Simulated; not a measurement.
## Relaxation: TiTe

The command:

```bash
dft run input.yaml --threads 2 --pin off --max-ram 4096MiB --backend cpu --events-out ev --progress --plain --runs-dir out
```

Input:

```yaml
crystal:
  lattice:
    - [6.0303913, 3.01519565, 3.01519565]
    - [3.01519565, 6.0303913, 3.01519565]
    - [3.01519565, 3.01519565, 6.0303913]
  atoms:
    - { symbol: Ti, position: [0.0, 0.0, 0.0], spin: 1.0 }
    - { symbol: Ti, position: [0.5, 0.5, 0.5], spin: -1.0 }
    - { symbol: Te, position: [0.25, 0.25, 0.25] }
    - { symbol: Te, position: [0.75, 0.75, 0.75] }
  symmetry: { detect: false, time_reversal: true }
kpoints:
  mp_grid: { grid: [6, 6, 6], shift: [0, 0, 0] }
magnetization:
  spin_polarized: true
scf:
  occupations: { method: fermi_dirac, width: 0.015 }
  lower_state_search: "off"
hamiltonian:
  pseudopotentials: { kind: paw }
  xc: pbe
  hubbard:
    sites: [{ species: Ti, l: d, u_eff: 5.35 }]
    projectors: all-electron-ortho-atomic
basis:
  ecutwfc: 420
  fft_grid_basis: typed
relax:
  max_steps: 60
  cell: { p_target: 0.0 }
  f_tol: 0.03
output:
  forces: true
  stress: true
  eigenvalues: true
  bader: true
  populations: true
  elf: true
  write_potential: true
  volumetric_format: npy
  dos:
    e_range: [-12, 8]
    de: 0.05
    projected: { site_lists: { Te: [Te], Ti: [Ti] } }
  write_density: true
checkpoint:
  read: saved_state
```

Origin of the cell: a known structure type with other elements, at an estimated volume, so it need not be a known compound.

The saved state is a converged single point of the same cell, with its larger moments on Ti1 up, Ti2 down.

The program first moved the atoms by about 0.01 Å at random, to leave a saddle point that the symmetry would hold.

Steps («new basis» is an SCF on plane waves selected anew at the same cell):

```
step  ΔF (meV/atom)  max force component (eV/Å)  P (GPa)  volume (Å³)  SCF iterations   step was
   1            0.0                       0.083     2.71       109.65               7   accepted
   2          -10.6                       0.046    -1.01       118.87              16   accepted
   3          -13.2                       0.002     0.04       115.85               7   accepted
   4          -13.3                       0.000     0.00       115.97              11   accepted
   5          -13.5                       0.000     0.00       115.97              15  new basis
```

Step 1, with forces in eV/Å:

```xyz
4
Lattice="6.030 3.015 3.015 3.015 6.030 3.015 3.015 3.015 6.030" Properties=species:S:1:pos:R:3:forces:R:3 pbc="T T T" step=1
Ti    0.001   -0.010   -0.002    0.004    0.083    0.045
Ti    6.032    6.039    6.035   -0.027   -0.023   -0.011
Te    3.011    3.023    3.019    0.026   -0.031   -0.005
Te    9.047    9.052    9.053   -0.004   -0.029   -0.028
```

Step 2, with forces in eV/Å:

```xyz
4
Lattice="6.174 3.051 3.119 3.051 6.174 3.119 3.084 3.084 6.211" Properties=species:S:1:pos:R:3:forces:R:3 pbc="T T T" step=2
Ti    0.004    0.012    0.010   -0.033   -0.046   -0.041
Ti    6.150    6.151    6.222    0.036    0.040    0.038
Te    3.080    3.082    3.117   -0.012   -0.006   -0.009
Te    9.230    9.234    9.338    0.008    0.011    0.012
```

Step 5, with forces in eV/Å:

```xyz
4
Lattice="6.128 3.032 3.096 3.032 6.128 3.096 3.064 3.064 6.161" Properties=species:S:1:pos:R:3:forces:R:3 pbc="T T T" step=5
Ti    0.000    0.004    0.003    0.000    0.000    0.000
Ti    6.112    6.115    6.180    0.000    0.000    0.000
Te    3.056    3.059    3.092    0.000    0.000    0.000
Te    9.168    9.171    9.269    0.000    0.000    0.000
```

```yaml
Free_energy_lowered_by: 13.5 meV/atom
Volume_change: 5.76 %
Final_pressure: 0.00 GPa
Relaxation_steps_listed: 5
Site_moments_at_the_end_small_spheres_which_read_low: Ti1 +1.8, Ti2 -1.8 μB
Total_moment: 0.00 μB
```

Caveats: no spin-orbit coupling, though heavy elements are present; the displaced walk ended near the symmetry of the start; the magnetic state was chosen at the start cell and may not be the lowest after relaxing; the program displaced the start to leave a saddle point.

The run took 4.6 min on 2 threads of Intel(R) Xeon(R) 6975P-C (Granite Rapids), with other jobs on the host, peak memory 1.2 GiB, from a saved density.
